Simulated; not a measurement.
**Structure optimisation: nickel, dhcp**

Theory: DFT, LDA (PW92), plane waves (420 eV) with PAW, scalar-relativistic. (PAW data from PBE, frozen cores regenerated.)

k-point mesh 14×14×4, Fermi-Dirac smearing 0.05 eV, starting moments 0.80 ×4 μB. Cell and atoms relax.

Starting structure:

```yaml
crystal:
  lattice:
    - [2.491755966, 0.0, 0.0]
    - [-1.245877983, 2.1579239666, 0.0]
    - [0.0, 0.0, 8.138074985]
  atoms:
    - { symbol: Ni, position: [0.0, 0.0, 0.0], spin: 0.8 }
    - { symbol: Ni, position: [0.0, 0.0, 0.5], spin: 0.8 }
    - { symbol: Ni, position: [0.3333333333, 0.6666666667, 0.25], spin: 0.8 }
    - { symbol: Ni, position: [0.6666666667, 0.3333333333, 0.75], spin: 0.8 }
hamiltonian:
  xc: lda
  pseudopotentials:
    kind: paw
    paw:
      Ni: "pseudopotentials/Ni.paw"
basis:
  ecutwfc: 420
  fft_grid_basis: typed
kpoints:
  mp_grid: { grid: [14, 14, 4], shift: [0, 0, 0] }
magnetization:
  spin_polarized: true
scf:
  occupations: { method: fermi_dirac, width: 0.05 }
relax:
  max_steps: 60
  f_tol: 0.01
  cell: {}
```

Question: What cell does the relaxation end in?

Answer: P6_3/mmc (spin ignored) with a = 2.418 Å, c = 7.929 Å (c/a = 3.279); 10.04 Å³ per atom against 10.94 at the start (-8.2 %).

Question: How much energy does the relaxation gain?

Answer: 54.2 meV per atom.

Question: Which magnetic state does it end in?

Answer: ferromagnetic, net 0.56 μB per atom; moments 0.60 ×2, 0.58 ×2 μB.

The run behind this (4 atoms in its input) took 60 s on 2 threads of Arm Neoverse V2. The host was shared with other jobs. The program was a development build.
